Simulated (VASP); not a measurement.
# GaP (an interface model) in VASP: single point with PBEsol

Aim: the single point of GaP (an interface model) with PBEsol.

All numbers are computed with VASP 6.6.1; they aren't measurements. Logs are shortened: lines on timing, memory, paths and dates and some standing lists are left out, and cuts for length are marked.

## (1) Starting point

The cell holds a interface, 16 atoms: a = 3.846 Å, b = 3.846 Å, c = 25.123 Å, α = 90.00°, β = 90.00°, γ = 120.00°.

The cell was built by a generator and needn't be a form met in nature.

## (2) Single point, PBEsol

Contents of INCAR:

```
PREC = Accurate ; ENCUT = 520
EDIFF = 1E-6 ; ISMEAR = 0
SIGMA = 0.03 ; LREAL = Auto
LASPH = T ; NELM = 100
ALGO = Fast ; ISIF = 2
LWAVE = F ; LCHARG = F
GGA = PS ; NBANDS = 86
```

Contents of KPOINTS:

```
regular mesh
0
Gamma
  6 6 2
```

Contents of POSCAR:

```
GaP
1.0
    3.8461425700      0.0000000000      0.0000000000
   -1.9230712350      3.3308572130      0.0000000000
    0.0000000000      0.0000000000     25.1229012821
Ga P
8 8
Direct
    0.0000000000      0.0000000000      0.0000000000
    0.3333330000      0.6666670000      0.1249999652
    0.6666670000      0.3333330000      0.2499999702
    0.0000000000      0.0000000000      0.3749999353
    0.3333330000      0.6666670000      0.4999999403
    0.0000000000      0.0000000000      0.6249999055
    0.6666670000      0.3333330000      0.7499999105
    0.3333330000      0.6666670000      0.8749998756
    0.0000000000      0.0000000000      0.0937499838
    0.3333330000      0.6666670000      0.2187499888
    0.6666670000      0.3333330000      0.3437499540
    0.0000000000      0.0000000000      0.4687499192
    0.3333330000      0.6666670000      0.5937499241
    0.0000000000      0.0000000000      0.7187498893
    0.6666670000      0.3333330000      0.8437498943
    0.3333330000      0.6666670000      0.9687498595
```

Potentials or basis: VASP PAW PBE potentials, release 64 (Ga_d, P).

On the command line:

```bash
> cat potpaw_PBE.64/Ga_d/POTCAR potpaw_PBE.64/P/POTCAR > POTCAR
> mpirun -np 1 vasp_std > vasp.out
```

OUTCAR:

```text
PREC = Accurate
   ENCUT = 520
   EDIFF = 1E-6
   ISMEAR = 0
   LREAL = Auto
   LASPH = T
   NELM = 100
   ISIF = 2
   GGA = PS

 ion  position               nearest neighbor table
   1  0.000  0.000  0.000-  16 2.36   9 2.36  16 2.36  16 2.36
   2  0.333  0.667  0.125-   9 2.36  10 2.36   9 2.36   9 2.36
   3  0.667  0.333  0.250-  10 2.36  10 2.36  11 2.36  10 2.36
   4  0.000  0.000  0.375-  11 2.36  12 2.36  11 2.36  11 2.36
   5  0.333  0.667  0.500-  12 2.36  13 2.36  12 2.36  12 2.36
   6  0.000  0.000  0.625-  13 2.36  14 2.36  13 2.36  13 2.36
[... 8 lines left out ...]
  15  0.667  0.333  0.844-   8 2.36   8 2.36   7 2.36   8 2.36
  16  0.333  0.667  0.969-   1 2.36   8 2.36   1 2.36   1 2.36

  LATTYP: Found a hexagonal cell.
 ALAT       =     3.8461425700
 C/A-ratio  =     6.5319734838

  Lattice vectors:

 A1 = (   3.8461425700,   0.0000000000,   0.0000000000)
 A2 = (  -1.9230712350,   3.3308572130,   0.0000000000)
 A3 = (   0.0000000000,   0.0000000000,  25.1229012821)

Analysis of symmetry for initial positions (statically):
=====================================================================
 Subroutine PRICEL returns:
 Original cell was already a primitive cell.

 Routine SETGRP: Setting up the symmetry group for a
 hexagonal supercell.

 Subroutine GETGRP returns: Found 12 space group operations
 (whereof  6 operations were pure point group operations)
 out of a pool of 24 trial point group operations.

The static configuration has the point symmetry C_3v.
 The point group associated with its full space group is C_6v.

Analysis of symmetry for dynamics (positions and initial velocities):
=====================================================================
 Subroutine PRICEL returns:
 Original cell was already a primitive cell.

 Routine SETGRP: Setting up the symmetry group for a
 hexagonal supercell.

 Subroutine GETGRP returns: Found 12 space group operations
 (whereof  6 operations were pure point group operations)
 out of a pool of 24 trial point group operations.

The dynamic configuration has the point symmetry C_3v.
 The point group associated with its full space group is C_6v.

 Subroutine INISYM returns: Found 12 space group operations
 (whereof  6 operations are pure point group operations),
 and found     1 'primitive' translations

----------------------------------------------------------------------------------------

                                     Primitive cell

  volume of cell :     321.8483

  direct lattice vectors                    reciprocal lattice vectors
     3.846142570  0.000000000  0.000000000     0.260000762  0.150111504  0.000000000
    -1.923071235  3.330857213  0.000000000     0.000000000  0.300223016  0.000000000
     0.000000000  0.000000000 25.122901282     0.000000000  0.000000000  0.039804320

  length of vectors
     3.846142570  3.846142580 25.122901282     0.300223017  0.300223016  0.039804320

  position of ions in fractional coordinates (direct lattice)
     0.000000000  0.000000000  0.000000000
     0.333333000  0.666667000  0.124999965
     0.666667000  0.333333000  0.249999970
     0.000000000  0.000000000  0.374999935
     0.333333000  0.666667000  0.499999940
     0.000000000  0.000000000  0.624999905
[... 8 lines left out ...]
     0.666667000  0.333333000  0.843749894
     0.333333000  0.666667000  0.968749860

  ion indices of the primitive-cell ions
   primitive index   ion index
                 1           1
                 2           2
                 3           3
                 4           4
                 5           5
                 6           6
[... 8 lines left out ...]
                15          15
                16          16

----------------------------------------------------------------------------------------

 KPOINTS: regular mesh

Automatic generation of k-mesh.
 Grid dimensions read from file:
 generate k-points for:    6    6    2

 Generating k-lattice:

  Cartesian coordinates                     Fractional coordinates (reciprocal lattice)
     0.043333460  0.025018584  0.000000000     0.166666667  0.000000000  0.000000000
     0.000000000  0.050037169  0.000000000     0.000000000  0.166666667  0.000000000
     0.000000000  0.000000000  0.019902160     0.000000000  0.000000000  0.500000000

  Length of vectors
     0.050037170  0.050037169  0.019902160

  Shift w.r.t. Gamma in fractional coordinates (k-lattice)
     0.000000000  0.000000000  0.000000000

 Subroutine IBZKPT returns following result:
 ===========================================

 Found     14 irreducible k-points:

 Following reciprocal coordinates:
            Coordinates               Weight
  0.000000  0.000000  0.000000      1.000000
  0.166667  0.000000  0.000000      6.000000
  0.333333 -0.000000  0.000000      6.000000
  0.500000  0.000000  0.000000      3.000000
  0.166667  0.166667  0.000000      6.000000
  0.333333  0.166667  0.000000     12.000000
  0.333333  0.333333  0.000000      2.000000
  0.000000  0.000000  0.500000      1.000000
  0.166667  0.000000  0.500000      6.000000
  0.333333 -0.000000  0.500000      6.000000
  0.500000  0.000000  0.500000      3.000000
  0.166667  0.166667  0.500000      6.000000
  0.333333  0.166667  0.500000     12.000000
  0.333333  0.333333  0.500000      2.000000
   k-points           NKPTS =     14   k-points in BZ     NKDIM =     14   number of bands    NBANDS=     86
   number of dos      NEDOS =    301   number of ions     NIONS =     16
   total plane-waves  NPLWV = 172800
   dimension x,y,z NGX =    30 NGY =   30 NGZ =  192
   dimension x,y,z NGXF=    60 NGYF=   60 NGZF=  384
   ions per type =               8   8
   NGX,Y,Z   is equivalent  to a cutoff of  12.97, 12.97, 12.71 a.u.
   NGXF,Y,Z  is equivalent  to a cutoff of  25.93, 25.93, 25.41 a.u.
 SYSTEM =  unknown system
   PREC   = accura    normal or accurate (medium, high low for compatibility)
   ISTART =      0    job   : 0-new  1-cont  2-samecut
   ICHARG =      2    charge: 1-file 2-atom 10-const
   ISPIN  =      1    spin polarized calculation?
   LNONCOLLINEAR =      F non collinear calculations
   LSORBIT =      F    spin-orbit coupling
   LASPH  =      T    aspherical Exc in radial PAW
   ENCUT  =  520.0 eV  38.22 Ry    6.18 a.u.   7.15  7.15 46.71*2*pi/ulx,y,z
   NELM   =    100;   NELMIN=  2; NELMDL= -5     # of ELM steps
   EDIFF  = 0.1E-05   stopping-criterion for ELM
   LREAL  =      T    real-space projection
   EDIFFG = 0.1E-04   stopping-criterion for IOM
   NSW    =      0    number of steps for IOM
   IBRION =     -1    ionic relax: 0-MD 1-quasi-New 2-CG
   NFREE  =      0    steps in history (QN), initial steepest desc. (CG)
   ISIF   =      2    stress and relaxation
   ISYM   =      2    0-nonsym 1-usesym 2-fastsym
   POTIM  = 0.5000    time-step for ionic-motion
   TEBEG  =    0.0;   TEEND  =   0.0 temperature during run
   PSTRESS=    0.0 pullay stress
   NELECT =     144.0000    total number of electrons
   NUPDOWN=      -1.0000    fix difference up-down
   EMIN   =  10.00;   EMAX   =-10.00  energy-range for DOS
   EFERMI =   0.00;   METHOD = LEGACY
   ISMEAR =     0;   SIGMA  =   0.03  broadening in eV -4-tet -1-fermi 0-gaus
   EFERMI_NEDOS =   21; number of points for ismear=-14 and -15
   IALGO  =     68    algorithm
   IMIX   =      4    mixing-type and parameters
     AMIX     =   0.40;   BMIX     =  1.00
     AMIX_MAG =   1.60;   BMIX_MAG =  1.00
  volume/ion in A,a.u.               =      20.12       135.75
  Fermi-wavevector in a.u.,A,eV,Ry     =   1.252118  2.366160 21.331208  1.567800
  Thomas-Fermi vector in A             =   2.386033
   LORBIT       =      0    0 simple, 1 ext, 2 COOP (PROOUT), +10 PAW based schemes
   GGA     = PS    functional components
   LHFCALC =     F    Hartree Fock is set to
   AEXX    =    0.0000 exact exchange contribution
   IVDW    =     0    specifies the selected vdW correction
   LEPSILON=     F    determine dielectric tensor
   LRPA    =     F    only Hartree local field effects (RPA)
 non-spin polarized calculation
 RMM-DIIS sequential band-by-band and
 Gauss-broadening in eV      SIGMA  =   0.03
  energy-cutoff  :      520.00
  volume of cell :      321.85
 maximum number of plane-waves:      8727
 NGX is ok and might be reduce to    30
   NGX = 15   NGY = 15   NGZ = 93

 number of electron     143.9999941 magnetization

 Free energy of the ion-electron system (eV)
  ---------------------------------------------------
  ext. energy  EPLUGINS =         0.00000000
  ---------------------------------------------------
  free energy    TOTEN  =       -79.30117630 eV

  energy without entropy =      -79.30117630  energy(sigma->0) =      -79.30117630

 E-fermi :   4.7937     XC(G=0): -10.0468

 val. band max:        4.6557265955   @ k =   0.0000   0.0000   0.0000
 cond. band min:       6.1086773585   @ k =   0.5000   0.0000   0.0000
 fundamental gap:      1.4529507630
 Fermi energy:         4.7937065317

 k-point     1 :       0.0000    0.0000    0.0000
  band No.  band energies     occupation
      1     -10.0073      2.00000
      2      -9.9977      2.00000
      3      -9.9944      2.00000
      4      -9.9682      2.00000
      5      -9.9667      2.00000
      6      -9.9369      2.00000
[... 76 lines left out ...]
     83       8.5825      0.00000
     84       8.6902      0.00000

 k-point     2 :       0.1667    0.0000    0.0000
  band No.  band energies     occupation
      1     -10.0118      2.00000
      2     -10.0057      2.00000
      3     -10.0009      2.00000
      4      -9.9834      2.00000
      5      -9.9806      2.00000
      6      -9.9580      2.00000
[... 1033 lines left out ...]
     83       8.7184      0.00000
     84       8.7398      0.00000

 k-point    14 :       0.3333    0.3333    0.5000
  band No.  band energies     occupation
      1     -10.0189      2.00000
      2     -10.0186      2.00000
      3     -10.0182      2.00000
      4     -10.0180      2.00000
      5     -10.0165      2.00000
      6     -10.0164      2.00000
[... 76 lines left out ...]
     83      10.0731      0.00000
     84      10.1067      0.00000
 [bands above 84 left out]

------------------------ aborting loop because EDIFF is reached ----------------------------------------

  FORCE on cell =-STRESS in cart. coord.  units (eV):
  Direction    XX          YY          ZZ          XY          YZ          ZX
  --------------------------------------------------------------------------------------
  -------------------------------------------------------------------------------------
  Total       -0.3865935     -0.3865935      0.0408118     -0.0000000      0.0000000     -0.0000000
  in kB       -1.9244823     -1.9244824      0.2031632     -0.0000000      0.0000000     -0.0000000
  external PRESSURE =      -1.2152672 kB  Pullay stress =       0.0000000 kB

 VOLUME and BASIS-vectors are now :
 -----------------------------------------------------------------------------
  energy-cutoff  :      520.00
  volume of cell :      321.85
      direct lattice vectors                 reciprocal lattice vectors
     3.846142570  0.000000000  0.000000000     0.260000762  0.150111504  0.000000000
    -1.923071235  3.330857213  0.000000000     0.000000000  0.300223016  0.000000000
     0.000000000  0.000000000 25.122901282     0.000000000  0.000000000  0.039804320

 POSITION                                       TOTAL-FORCE (eV/Angst)
 -----------------------------------------------------------------------------------
      0.00000      0.00000      0.00000        -0.000000      0.000000     -0.057846
     -0.00000      2.22057      3.14036        -0.000000     -0.000000      0.032756
      1.92307      1.11028      6.28072        -0.000000      0.000000     -0.001473
      0.00000      0.00000      9.42109        -0.000000      0.000000      0.005087
     -0.00000      2.22057     12.56145         0.000000     -0.000000     -0.057846
      0.00000      0.00000     15.70181        -0.000000      0.000000      0.032756
[... 8 lines left out ...]
      1.92307      1.11028     21.19745        -0.000000      0.000000      0.000484
     -0.00000      2.22057     24.33781         0.000000      0.000000     -0.052204
 -----------------------------------------------------------------------------------
    total drift:                                0.000954     -0.000552     -0.015826

  FREE ENERGIE OF THE ION-ELECTRON SYSTEM (eV)
  ---------------------------------------------------
  free  energy   TOTEN  =       -79.3011763001 eV

  energy  without entropy=      -79.3011763001  energy(sigma->0) =      -79.30117630
```

Run time: 13 min. Hardware: 1 thread of AMD EPYC 7R13 (Zen 3), shared host; peak memory 0.51 GiB.

What came out:

```yaml
Free_energy: -79.3012 eV
Pressure: -0.1 GPa
Largest_force: 0.085 eV/Å
Band_gap_on_the_k_mesh: 1.45 eV, indirect (least direct gap 1.48 eV)
```

Forces on the atoms (eV/Å):
```
Ga   0.000  0.000 -0.058
Ga   0.000  0.000  0.033
Ga   0.000  0.000 -0.001
Ga   0.000  0.000  0.005
Ga   0.000  0.000 -0.058
Ga   0.000  0.000  0.033
Ga   0.000  0.000 -0.001
Ga   0.000  0.000  0.005
P    0.000  0.000  0.085
P    0.000  0.000 -0.011
P    0.000  0.000  0.000
P    0.000  0.000 -0.052
P    0.000  0.000  0.085
P    0.000  0.000 -0.011
P    0.000  0.000  0.000
P    0.000  0.000 -0.052
```

Stress tensor (GPa, compression positive):
```
-0.19  0.00  0.00
 0.00 -0.19  0.00
 0.00  0.00  0.02
```

Caveat: the PAW data sets were made with another functional, which shifts forces and pressure a little. A hybrid or GW would open this gap; PBEsol tends to underestimate it.
